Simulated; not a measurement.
Computed with an electronic-structure code (plane waves, PAW, 420 eV cutoff): PBEsol, scalar-relativistic, no spin polarisation, 6×6×8 k-mesh, Gaussian smearing of 0.05 eV. The datasets are the program's generated set soft_2.

A compound XTe has these computed properties.

- Space group: P4/mmm (No. 123)
- Conventional cell: a = 3.666 Å, b = 3.666 Å, c = 3.677 Å, α = 90.00°, β = 90.00°, γ = 90.00°
- Volume: 24.71 Å³/atom
- Band gap: zero (metallic)
- Density of states at the Fermi level: 1.5 states/(eV·atom)
- f electrons (orthogonalised atomic orbitals): X 13.99
- Formation energy from the elements (0 K, uncorrected): -1.02 eV/atom

Sites: X on 1d, Te on 1a.

Task: Which element is X?
A. Ta
B. Yb
C. Tm
D. Lu

Result: D. X is Lu, so the compound is LuTe.

This is a trial structure; measured cells of the compound in the Crystallography Open Database are in space group Fm-3m (rock salt).

These numbers lack spin–orbit coupling.

The PBEsol single point behind this (4 atoms in its input) took 40 s of wall time on 4 threads (processor not recorded). The program was a development build.
